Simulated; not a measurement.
**WS2: one candidate of a structure search**

Aim: relax a trial structure of WS2 and see where it ends.

Method: DFT PBE, scalar-relativistic, plane waves, PAW.

1 further run of the same task is left out (set aside as unsound or not needed).

### Step 1. Starting point

It takes space group Fm-3m (No. 225, cubic). Conventional cell: a = 5.953 Å, b = 5.953 Å, c = 5.953 Å, α = 90.00°, β = 90.00°, γ = 90.00°. W (site symmetry m-3m) has 8 S at 2.58 Å as nearest neighbours. Around S (site symmetry -43m) lie 4 W at 2.58 Å.

Coordinates:

```cif
data_structure
_symmetry_space_group_name_H-M 'P 1'
_symmetry_Int_Tables_number 1
_cell_length_a 4.2095
_cell_length_b 4.2095
_cell_length_c 4.2095
_cell_angle_alpha 60.000
_cell_angle_beta 60.000
_cell_angle_gamma 60.000
_cell_volume 52.74
loop_
_atom_site_label
_atom_site_type_symbol
_atom_site_fract_x
_atom_site_fract_y
_atom_site_fract_z
_atom_site_occupancy
W1 W 0.00000 0.00000 0.00000 1
S1 S 0.25000 0.25000 0.25000 1
S2 S 0.75000 0.75000 0.75000 1
```

A structure generator made this guess: species swapped into a database cell of K2O (Fm-3m, No. 225), with S on the K sites and W on the O sites. Lengths come from tabulated atomic sizes and are only a guess.

### Step 2. A first look at the guess

input.yaml reads:

```yaml
crystal:
  lattice:
    - [0.0, 2.97656855, 2.97656855]
    - [2.97656855, 0.0, 2.97656855]
    - [2.97656855, 2.97656855, 0.0]
  atoms:
    - { symbol: W, position: [0.0, 0.0, 0.0] }
    - { symbol: S, position: [0.25, 0.25, 0.25] }
    - { symbol: S, position: [0.75, 0.75, 0.75] }
basis:
  ecutwfc: 420
kpoints:
  mp_grid: { grid: [6, 6, 6] }
hamiltonian:
  xc: pbe
scf:
  occupations: { method: gaussian, width: 0.1 }
  lower_state_search: "off"
output:
  forces: true
  stress: true
  eigenvalues: true
```

On the command line:

```bash
$ dft run input.yaml --threads 1 --pin off --max-ram 2048MiB --backend cpu --events-out ev --progress --plain --runs-dir out
```

The log of the run (excerpt; [...] marks lines left out):

```text
Warning: RAYON_NUM_THREADS=1 ignored (pool sized by the plan → 1); use --threads N
[...]
Pseudopotentials: kind: paw
Pseudopotential: W, paw, valence charge 14, recommended cutoff 420 eV (normal), W.paw
Pseudopotential: S, paw, valence charge 6, recommended cutoff 420 eV (normal), S.paw
Functional definition: PBE
[...]
Crystal: 3 atoms, lattice volume = 52.745 Å³
Basis set: ecut = 420 eV, 965 PW (Γ), exchange–correlation on 60×60×60 points (8 copies of the dense FFT grid, shifted against one another)
Bands: 17, of which v1, the nominal top of the filled ones, is band 13 counted from 1 (12 counted from 0)
Symmetry: 48 space group operations
Space group: Fm-3m (ITA 225), of the structure as read, at distance tolerance 3.8e-5 Å
k-points: 16 of 216
[...]
SCF iter   1: F=—  HF=-12188.865458 eV  |F-HF|=—  |Δ(HF+E_count)|=         —  Δρ=6.66e-3  dr2=1.51e-2  ethr=1.77e-3  ⟨swp⟩=5.3  Hψ=1490  notcnv=0
[...]
SCF iter   7: F=-12188.869548 eV  HF=-12188.869548 eV  |F-HF|=1.92e-9  |Δ(HF+E_count)|=   1.72e-8  Δρ=1.78e-6  dr2=1.12e-9  ethr=3.85e-10  ⟨swp⟩=4.8  Hψ=926  notcnv=0
[...]
SCF converged after 7 iterations
Free energy (F): -12188.869548 eV
[...]
E sigma→0 (E₀):  -12188.859024 eV
Entropy (-TS):   -0.021048 eV (-7.016 meV/atom)
Fermi energy:    12.032078 eV
[...]
--- Forces (eV/Å), atoms counted from 1 ---
  atom   1  W     -0.00000000     0.00000000    -0.00000000
  atom   2  S      0.00000000     0.00000000     0.00000000
  atom   3  S      0.00000000     0.00000000    -0.00000000
[...]
--- Stress (GPa, compression-positive) ---
       -5.710054      -0.000000       0.000000
       -0.000000      -5.710054      -0.000000
       -0.000000      -0.000000      -5.710054
  P = ⅓ Tr σ = -5.7101 GPa (-57.101 kbar)
--- Band table (eV; the first three rows and the last of 16) ---
  k-point 0: bands = ["-62.3444", "-26.5510", "-26.5510", "-26.5510", "-3.5392", "0.9422", "5.8702", "5.8702", "5.8702", "11.0795", "11.0795", "11.1731", "11.1731", "11.1731", "16.6306", "16.6306", "16.6306"]
[...]
```

It took 0.98 s on 1 thread of Arm Neoverse V2, shared host; peak memory 0.29 GiB.

From the probe: pressure -5.7 GPa, largest force 0.00 eV/Å, gap on this mesh none (metal). The coarse relaxation is skipped.

### Step 3. Full relaxation

input.yaml reads:

```yaml
crystal:
  lattice:
    - [0.0, 2.97656855, 2.97656855]
    - [2.97656855, 0.0, 2.97656855]
    - [2.97656855, 2.97656855, 0.0]
  atoms:
    - { symbol: W, position: [0.0, 0.0, 0.0], spin: 1.3 }
    - { symbol: S, position: [0.25, 0.25, 0.25] }
    - { symbol: S, position: [0.75, 0.75, 0.75] }
basis:
  ecutwfc: 420
kpoints:
  mp_grid: { grid: [14, 14, 14] }
hamiltonian:
  xc: pbe
scf:
  occupations: { method: gaussian, width: 0.1 }
output:
  forces: true
  stress: true
  eigenvalues: true
  populations: true
  write_density: true
  write_potential: true
  elf: true
  volumetric_format: npy
magnetization:
  spin_polarized: true
relax:
  adjacent_minimum: "off"
  f_tol: 0.01
  max_steps: 80
  cell: { stress_tol: 0.05 }
```

On the command line:

```bash
$ dft run input.yaml --threads 1 --pin off --max-ram 2048MiB --backend cpu --events-out ev --progress --plain --runs-dir out
```

The log of the run:

```text
Warning: RAYON_NUM_THREADS=1 ignored (pool sized by the plan → 1); use --threads N
Engine: dft, aarch64-unknown-linux-gnu
[... 4 set-up lines as earlier in the session ...]
  parameter kappa = 0.804
  parameter beta = 0.06672455060314922
  exchange = pbe_x(kappa = kappa, mu = beta*pi^2/3)
  correlation = pbe_c(beta = beta)
Crystal: 3 atoms, lattice volume = 52.745 Å³
Basis set: ecut = 420 eV, 965 PW (Γ), exchange–correlation on 60×60×60 points (8 copies of the dense FFT grid, shifted against one another)
Bands: 18, of which v1, the nominal top of the filled ones, is band 13 counted from 1 (12 counted from 0)
[... 2 set-up lines as earlier in the session ...]
Magnetic group: BNS 225.116 (UNI 1618), of the structure as read, at distance tolerance 3.8e-5 Å
k-points: 104 of 2744
Non-local potential: W, projectors of the file, l = 0: 3, l = 1: 2, l = 2: 2, l = 3: 1
Non-local potential: S, projectors of the file, l = 0: 2, l = 1: 2, l = 2: 2
PAW form: soft (Blöchl's): semilocal exchange-correlation on the pseudo side does not see the compensation charge
PAW one-centre angular grid: W, 590 points (default); XC on 64 Gauss nodes
PAW one-centre angular grid: S, 110 points (default); XC on 64 Gauss nodes
Initial density: superposition of atomic densities (chi_scale 0.1, normalization cell)
Starting moments: Σ|m| = 1.3 μB on 1 of 3 sites
Initial wavefunctions: pseudopotential atomic-orbital guess
Functional: x = pbe(κ = 0.804, μ = 0.2195149727645171), c = pbe(β = 0.06672455060314922)
SCF iter   1: F=—  HF=-12189.249420 eV  |F-HF|=—  |Δ(HF+E_count)|=         —  Δρ=2.73e-2 (↑2.73e-2 ↓2.55e-2)  dr2=1.47e0  dr2_m=5.75e-2  M=1.388 μB ∫|m|=1.431 μB  β_m=0.30  ethr=3.10e-3  ⟨swp⟩=5.2  Hψ=19883  notcnv=0
Mixer restart at iter 1: flushing history
preconditioner: auto → Kerker (q_TF=auto, 2.425 Å⁻¹)  [metal: Δε(μ)=0.006 eV  Ē_g=8.934 eV  σ=0.100 eV  W_gap=0.03  n_scr=14 (ndim 8)  ℏωp=21.7 eV  f_vac=0.000  D(μ)=3.68/eV (n_scr^D=50)]
spin=Collinear: Kerker preconditioning applied to the charge; magnetization (m = ρ↑ − ρ↓) channel mixes plain (no charge-response kernel on spin).
SCF iter   2: F=—  HF=-12189.046786 eV  |F-HF|=—  |Δ(HF+E_count)|=   2.03e-1  Δρ=1.93e-2 (↑1.93e-2 ↓1.83e-2)  dr2=6.03e-1  dr2_m=3.75e-2  M=1.447 μB ∫|m|=1.484 μB  β_m=0.59  ethr=3.10e-3  ⟨swp⟩=2.0  Hψ=6271  notcnv=0  defer=63
SCF iter   3: F=—  HF=-12188.950369 eV  |F-HF|=—  |Δ(HF+E_count)|=   9.64e-2  Δρ=7.65e-3 (↑7.65e-3 ↓4.68e-3)  dr2=6.16e-2  dr2_m=9.25e-3  M=1.625 μB ∫|m|=1.663 μB  β_m=0.79  ethr=2.32e-3  ⟨swp⟩=2.5  Hψ=6604  notcnv=0  defer=65
SCF iter   4: F=—  HF=-12189.015863 eV  |F-HF|=—  |Δ(HF+E_count)|=         —  Δρ=4.90e-3 (↑3.48e-3 ↓4.90e-3)  dr2=1.44e-2  dr2_m=6.89e-3  M=1.875 μB ∫|m|=1.948 μB  β_m=0.79  ethr=2.37e-4  ⟨swp⟩=2.5  Hψ=8007  notcnv=0  defer=68
Mixer restart at iter 4: flushing history
SCF iter   5: F=—  HF=-12189.020902 eV  |F-HF|=—  |Δ(HF+E_count)|=   5.04e-3  Δρ=1.95e-3 (↑1.38e-3 ↓1.95e-3)  dr2=3.81e-3  dr2_m=9.38e-4  M=1.890 μB ∫|m|=1.979 μB  β_m=0.90  ethr=5.52e-5  ⟨swp⟩=2.1  Hψ=6110  notcnv=0  defer=68
SCF iter   6: F=—  HF=-12189.022079 eV  |F-HF|=—  |Δ(HF+E_count)|=   1.18e-3  Δρ=4.63e-4 (↑4.63e-4 ↓3.71e-4)  dr2=7.72e-4  dr2_m=8.54e-6  M=1.893 μB ∫|m|=1.997 μB  β_m=0.95  ethr=1.47e-5  ⟨swp⟩=2.4  Hψ=5904  notcnv=0  defer=71
SCF iter   7: F=—  HF=-12189.022488 eV  |F-HF|=—  |Δ(HF+E_count)|=   4.09e-4  Δρ=2.10e-4 (↑2.03e-4 ↓2.10e-4)  dr2=1.79e-4  dr2_m=6.10e-7  M=1.893 μB ∫|m|=2.001 μB  β_m=0.97  ethr=2.97e-6  ⟨swp⟩=2.0  Hψ=5160  notcnv=0  defer=71
SCF iter   8: F=—  HF=-12189.022708 eV  |F-HF|=—  |Δ(HF+E_count)|=   2.20e-4  Δρ=9.46e-5 (↑9.46e-5 ↓5.58e-5)  dr2=1.37e-5  dr2_m=9.31e-7  M=1.893 μB ∫|m|=2.003 μB  β_m=0.99  ethr=6.87e-7  ⟨swp⟩=2.0  Hψ=5551  notcnv=0  defer=72
SCF iter   9: F=—  HF=-12189.022735 eV  |F-HF|=—  |Δ(HF+E_count)|=   2.74e-5  Δρ=1.91e-5 (↑1.35e-5 ↓1.91e-5)  dr2=3.29e-7  dr2_m=6.92e-8  M=1.893 μB ∫|m|=2.002 μB  β_m=0.99  ethr=5.27e-8  ⟨swp⟩=2.0  Hψ=5639  notcnv=0  defer=72
SCF iter  10: F=—  HF=-12189.022736 eV  |F-HF|=—  |Δ(HF+E_count)|=   1.31e-6  Δρ=3.95e-6 (↑3.95e-6 ↓3.12e-6)  dr2=7.07e-9  dr2_m=4.02e-9  M=1.893 μB ∫|m|=2.001 μB  β_m=1.00  ethr=1.26e-9  ⟨swp⟩=2.2  Hψ=5879  notcnv=0  defer=72
SCF iter  11: F=-12189.022736 eV  HF=-12189.022736 eV  |F-HF|=4.53e-10  |Δ(HF+E_count)|=   4.93e-8  Δρ=3.42e-7 (↑3.42e-7 ↓3.32e-7)  dr2=2.03e-10  dr2_m=1.19e-11  M=1.893 μB ∫|m|=2.001 μB  ethr=2.72e-11  ⟨swp⟩=7.9  Hψ=23550  notcnv=0
SCF 1 converged in 11 iterations: F = -12189.022736 eV  dr2 = 2.03e-10
relax step   1: F+E_penalty+E_count = -12189.02273640 eV  Δ(F+E_penalty+E_count) = +0.000e0 eV  max|allowed force component| = 1.542e-17 eV/Å  Δτ_max = 0.0000 Å  P = -0.931 GPa  Ω = 52.745 Å³  (11 SCF iters, dr2 threshold 1.00e-7 eV, accepted)
[... 15 lines left out ...]
relax step   2: F+E_penalty+E_count = -12189.02376220 eV  Δ(F+E_penalty+E_count) = -1.026e-3 eV  max|allowed force component| = 2.760e-16 eV/Å  Δτ_max = 0.0000 Å  P = +0.353 GPa  Ω = 52.232 Å³  energy of the carried Pulay correction = +8.738e-5 eV  (7 SCF iters, dr2 threshold 3.00e-7 eV, accepted)
[... 11 lines left out ...]
relax step   3: F+E_penalty+E_count = -12189.02389097 eV  Δ(F+E_penalty+E_count) = -1.288e-4 eV  max|allowed force component| = 1.634e-16 eV/Å  Δτ_max = 0.0000 Å  P = -0.002 GPa  Ω = 52.372 Å³  energy of the carried Pulay correction = +6.343e-5 eV  (6 SCF iters, dr2 threshold 3.00e-7 eV, accepted)
[... 12 lines left out ...]
relax step   4: F+E_penalty+E_count = -12189.02382651 eV  Δ(F+E_penalty+E_count) = +6.446e-5 eV  max|allowed force component| = 1.604e-16 eV/Å  Δτ_max = 0.0000 Å  P = -0.003 GPa  Ω = 52.372 Å³  stress off target by 3.02e-3 GPa  SCF on the basis re-selected at this cell (its energy is not comparable with the rows above)  (7 SCF iters)
basis re-selected at this cell: Δ(F+E_penalty+E_count) = +6.446e-5 eV, ΔP = -0.001 GPa vs the last step (what re-selecting the basis moved, of the pressure what is left beyond the Pulay correction that the steps carried, after the strain that the cell walked since its last selection, with what the two solves' SCF thresholds leave and, on support functions, any second-order correction that the steps lacked; it is no measure of the basis error at this ecutwfc). This SCF's stress stands 3.02e-3 GPa from its target on what of the cell is left free (relax.cell.stress_tol is 5.00e-2 GPa) and its largest allowed force component is 1.60e-16 eV/Å (relax.f_tol is 1.00e-2 eV/Å): within both
SCF converged after 7 iterations
Magnetization: 1.8828 μB (13.9414 up, 12.0586 down)
Absolute magnetization: 1.9864 μB (∫|ρ↑−ρ↓|, with the PAW one-centre terms)
Spin contamination: 0.0202 ħ² per cell (⟨S²⟩ above its minimum at these occupations)
Per-site moments (μB) at R_I (Å): [(1.2264802671062542, 1.0608263140496528), (0.008972709144362264, 1.060826314049653), (0.008972709144362217, 1.0608263140496528)]
Free energy (F): -12189.023827 eV
Harris-Foulkes:  -12189.023827 eV  (|F-HF|=1.64e-11)
Internal energy: -12189.017602 eV  (E = F + TS)
E sigma→0 (E₀):  -12189.020714 eV
Entropy (-TS):   -0.006224 eV (-2.075 meV/atom)
Fermi energy:    12.311845 eV
--- Per-component energies (eV) ---
  E_band       = -167.309569
  E_kinetic    = 664.651307
  E_local      = -1211.384940  (includes V_loc(G=0)·N_el)
  E_nonlocal   = 58.415216
  E_hartree    = 435.027195
  E_xc         = -461.086647
  E_vxc        = -413.730080  (∫ρ·V_xc dr)
  E_paw        = -9763.296884  (= ΣΔE_a)
  E_vpaw       = -135.315553  (= ΣTr[D̂ρ^β])
  E_aug_tail   = -0.000046  (compensation charges beyond the density's cutoff)
  E_ewald      = -1911.342804
  E_smearing   = -0.006224  (= −TS)
  E_closure    = -0.000000  (closes the sum)
  Σ components = -12189.023827   (vs F -12189.023827, Δ=0.00e0)
--- Forces (eV/Å), atoms counted from 1 ---
  atom   1  W      0.00000000    -0.00000000    -0.00000000
  atom   2  S      0.00000000     0.00000000     0.00000000
  atom   3  S     -0.00000000    -0.00000000    -0.00000000
  max |Σ_I F_I| component: 1.02e-16 eV/Å
--- Stress (GPa, compression-positive) ---
       -0.003015       0.000000       0.000000
        0.000000      -0.003015      -0.000000
        0.000000      -0.000000      -0.003015
  P = ⅓ Tr σ = -0.0030 GPa (-0.030 kbar)
--- Band table (eV; the first three rows and the last of 208) ---
  k-point 0 ↑: bands = ["-62.5816", "-26.9039", "-26.9039", "-26.9039", "-3.4564", "1.1831", "5.8476", "5.8476", "5.8476", "10.4975", "10.4975", "11.3535", "11.3535", "11.3535", "16.5222", "16.5222", "16.5222", "16.5536"]
  k-point 1 ↑: bands = ["-62.5816", "-26.9051", "-26.9041", "-26.9041", "-3.4026", "1.0641", "5.8853", "5.8853", "6.0283", "10.2519", "10.2519", "11.1122", "11.5679", "11.5679", "15.5151", "16.0744", "16.0744", "17.0467"]
  k-point 2 ↑: bands = ["-62.5815", "-26.9083", "-26.9046", "-26.9046", "-3.2445", "0.7593", "5.9939", "5.9939", "6.5051", "9.8366", "9.8366", "10.4914", "11.8536", "11.8536", "14.6292", "15.7508", "15.7508", "17.4620"]
  k-point 103 ↓: bands = ["-61.9074", "-26.0078", "-26.0042", "-25.9979", "-1.1296", "-0.9706", "5.1536", "5.9342", "8.0477", "8.6618", "9.8149", "12.5001", "12.7628", "13.3364", "14.5307", "14.7264", "16.2913", "18.2096"]
--- Relaxed structure (3 steps of the walk, 3 accepted, 1 SCFs on fresh bases) ---
  F+E_penalty+E_count = -12189.02382651 eV   max|allowed force component| = 1.604e-16 eV/Å   (the final SCF, on the basis selected at the relaxed cell)
  cell:  # Å, volume = 52.3720 Å³
    - [-7.4838276733153974e-34, 2.9695435538424513, 2.9695435538424513]
    - [2.9695435538424513, -4.410681415975245e-34, 2.9695435538424513]
    - [2.9695435538424513, 2.9695435538424513, -4.3469892655640495e-34]
  atoms:
    - { symbol: W, position: [4.5269652378606585e-35, -7.290323670897191e-35, -4.998758141062018e-35] }
    - { symbol: S, position: [0.25, 0.25, 0.25] }
    - { symbol: S, position: [0.7500000000000001, 0.7500000000000001, 0.7500000000000001] }
--- Löwdin populations: 3 sites ---
  site symbol       q [e]    m [muB]
     0      W     13.3680     1.8531
     1      S      6.2059    -0.0194
     2      S      6.2059    -0.0194
  spilling = 0.008469 (of n_electrons = 26.000000)
```

Wall time 43 s (1 thread of Arm Neoverse V2, shared host); peak memory 0.45 GiB.

Step by step:

```
step  E - E(step 1) (eV/cell)  largest force component (eV/Å)  pressure (GPa)  volume (Å³)
   1                   0.0000                          0.0000           -0.93        52.74
   2                  -0.0010                          0.0000            0.35        52.23
   3                  -0.0012                          0.0000            0.00        52.37
   4                  -0.0011                          0.0000            0.00        52.37
```

Step 1 is the start. Step 4 repeats the geometry before it on a plane-wave basis chosen anew for that cell, so its energy need not be comparable with the rows above.

Lengths and angles in the start's conventional setting:

|  | before | after | change |
| --- | --- | --- | --- |
| a (Å) | 5.953 | 5.939 | -0.2 % |
| b (Å) | 5.953 | 5.939 | -0.2 % |
| c (Å) | 5.953 | 5.939 | -0.2 % |
| volume (Å³/atom) | 17.58 | 17.46 | -0.7 % |
| shortest distance (Å) | 2.578 | 2.572 | -0.2 % |
| space group (0.01 Å) | Fm-3m | Fm-3m | same |

The run keeps the 48 symmetry operations of the start, so it could not have lowered the symmetry.

By site:

```
atom  moment in the atom's sphere (μB)  Löwdin electrons
  W1                              1.23             13.37
  S2                              0.01              6.21
  S3                              0.01              6.21
```

The Löwdin counts miss 0.22 of the 26 electrons, which the atomic orbitals do not span, so they are no charges.

Axes a, b and c in the maps are those of this run's conventional cell (a, b, c = 5.939, 5.939, 5.939 Å).

Density in a lattice plane of the grid's cell (edges 5.94 and 5.94 Å, at 0.250 of the third edge), which holds S.

Ten even steps from '0' (0.14 e/Å³) to '9' (1.14 e/Å³):
```
000011111000000011111000
001234543210001234543210
002479997420002479997420
013798689731013798689731
013794149731013794149731
013798689731013798689731
002479997420002479997420
001234543210001234543210
000011111000000011111000
000000000000000000000000
000011111000000011111000
001234543210001234543210
002479997420002479997420
013798689731013798689731
013794149731013794149731
013798689731013798689731
002479997420002479997420
001234543210001234543210
000011111000000011111000
000000000000000000000000
```
Columns run along the first of these edges and rows up along the second, over one cell in 24 and 20 even steps from the bottom left corner. Atoms in the plane (fractional): S at (0.25, 0.25), S at (0.75, 0.75), S at (0.25, 0.75), S at (0.75, 0.25).

ELF in the same plane.

Ten even steps from ' ' (0.02) to '@' (0.84):
```
::::::--====++====--::::::::::--====++====--::::
..::++##@@@@@@@@@@##++::..::++##@@@@@@@@@@##++::
..--##@@@@@@%%@@@@@@##--..--##@@@@@@%%@@@@@@##--
..--%%@@%%++::==@@@@%%--..--%%@@%%++::++@@@@%%--
..==%%@@##::  ::##@@%%==..==%%@@##::  ::##@@%%==
..--%%@@@@++::++%%@@%%--..--%%@@@@==::++%%@@%%--
..--##@@@@@@%%@@@@@@##--..--##@@@@@@%%@@@@@@##--
..::++##@@@@@@@@@@##++::..::++##@@@@@@@@@@##++::
::::::--====++====--::::::::::--====++====--::::
::::..................::::::..................::
::::::--====++====--::::::::::--====++====--::::
..::++##@@@@@@@@@@##++::..::++##@@@@@@@@@@##++::
..--##@@@@@@%%@@@@@@##--..--##@@@@@@%%@@@@@@##--
..--%%@@%%++::++@@@@%%--..--%%@@%%++::==@@@@%%--
..==%%@@##::  ::##@@%%==..==%%@@##::  ::##@@%%==
..--%%@@@@==::++%%@@%%--..--%%@@@@++::++%%@@%%--
..--##@@@@@@%%@@@@@@##--..--##@@@@@@%%@@@@@@##--
..::++##@@@@@@@@@@##++::..::++##@@@@@@@@@@##++::
::::::--====++====--::::::::::--====++====--::::
::::..................::::::..................::
```
Columns run along the first of these edges and rows up along the second, over one cell in 24 and 20 even steps from the bottom left corner. Atoms in the plane (fractional): S at (0.25, 0.25), S at (0.75, 0.75), S at (0.25, 0.75), S at (0.75, 0.25).

Both are smooth fields of the valence electrons: close to the nuclei they are not physical.

Spin density (up less down) in a lattice plane of the grid's cell (edges 5.94 and 5.94 Å, at 0.250 of the third edge), which holds S.

Values in e/Å³, 12 rows by 12 columns:
```
 0.04  0.02  0.01  0.00  0.01  0.02  0.04  0.02  0.01  0.00  0.01  0.02
 0.01  0.01  0.00 -0.01  0.00  0.01  0.01  0.01  0.00 -0.01  0.00  0.01
 0.00  0.00 -0.01  0.00 -0.01  0.00  0.00  0.00 -0.01  0.00 -0.01  0.00
 0.01  0.01  0.00 -0.01  0.00  0.01  0.01  0.01  0.00 -0.01  0.00  0.01
 0.04  0.02  0.01  0.00  0.01  0.02  0.04  0.02  0.01  0.00  0.01  0.02
 0.07  0.04  0.01  0.00  0.01  0.04  0.07  0.04  0.01  0.00  0.01  0.04
 0.04  0.02  0.01  0.00  0.01  0.02  0.04  0.02  0.01  0.00  0.01  0.02
 0.01  0.01  0.00 -0.01  0.00  0.01  0.01  0.01  0.00 -0.01  0.00  0.01
 0.00  0.00 -0.01  0.00 -0.01  0.00  0.00  0.00 -0.01  0.00 -0.01  0.00
 0.01  0.01  0.00 -0.01  0.00  0.01  0.01  0.01  0.00 -0.01  0.00  0.01
 0.04  0.02  0.01  0.00  0.01  0.02  0.04  0.02  0.01  0.00  0.01  0.02
 0.07  0.04  0.01  0.00  0.01  0.04  0.07  0.04  0.01  0.00  0.01  0.04
```
Columns run along the first of these edges and rows up along the second, over one cell in 12 and 12 even steps from the bottom left corner. Atoms in the plane (fractional): S at (0.25, 0.25), S at (0.75, 0.75), S at (0.25, 0.75), S at (0.75, 0.25).

The highest ELF values outside the cores: 0.91 on the S–W line, 0.9 Å from S.

### Step 4. A run with other settings

input.yaml reads:

```yaml
crystal:
  lattice:
    - [0.0, 2.9695435538, 2.9695435538]
    - [2.9695435538, 0.0, 2.9695435538]
    - [2.9695435538, 2.9695435538, 0.0]
  atoms:
    - { symbol: W, position: [0.0, 0.0, 0.0], spin: 1.3 }
    - { symbol: S, position: [0.25, 0.25, 0.25] }
    - { symbol: S, position: [0.75, 0.75, 0.75] }
basis:
  ecutwfc: 420
kpoints:
  mp_grid: { grid: [14, 14, 14] }
hamiltonian:
  xc: scan0x
scf:
  occupations: { method: gaussian, width: 0.1 }
  max_iter: 75
output:
  forces: true
  eigenvalues: true
  stress: true
magnetization:
  spin_polarized: true
```

On the command line:

```bash
$ dft run input.yaml --threads 1 --pin off --max-ram 2048MiB --backend cpu --events-out ev --progress --plain --runs-dir out
```

The log of the run:

```text
Error: YAML parse error: error: line 15 column 7: hamiltonian.xc: unknown variant `scan0x`, expected one of `lda`, `lda-pw`, `pw92`, `pbe`, `pbesol`, `rpbe`, `revpbe`, `blyp`, `pbe0`, `revpbe0`, `b3lyp`, `b3lyp5`, `hse06`, `wpbeh`, `hiss`, `lc_wpbe`, `cam_b3lyp`, `hf`, `r2scan`, `r2scanh`, `r2scan0`, `r2scan50`
  --> <input>:15:7
   |
13 |   mp_grid: { grid: [14, 14, 14] }
14 | hamiltonian:
15 |   xc: scan0x
   |       ^ hamiltonian.xc: unknown variant `scan0x`, expected one of `lda`, `lda-pw`, `pw92`, `pbe`, `pbesol`, `rpbe`, `revpbe`, `blyp`, `pbe0`, `revpbe0`, `b3lyp`, `b3lyp5`, `hse06`, `wpbeh`, `hiss`, `lc_wpbe`, `cam_b3lyp`, `hf`, `r2scan`, `r2scanh`, `r2scan0`, `r2scan50`
16 | scf:
17 |   occupations: { method: gaussian, width: 0.1 }
   |
```

Wall time 0.02 s (1 thread of Arm Neoverse V2, shared host); peak memory 0.022 GiB.

### Step 5. What went wrong

The run ended at the input check. The line that matters: «line 15 column 7: hamiltonian.xc: unknown variant `scan0x`, expected one of `lda`, `lda-pw`, `pw92`, `pbe`, `pbesol`, `rpbe`, `revpbe`, `blyp`, ...»

In the input, hamiltonian.xc is scan0x. The method's name matches nothing in the program's list.

The cure: set hamiltonian.xc to pbe. Any name on the list would pass the check; a listed functional of a like name need not be the same functional.

(Continued in part 2 of 2.)
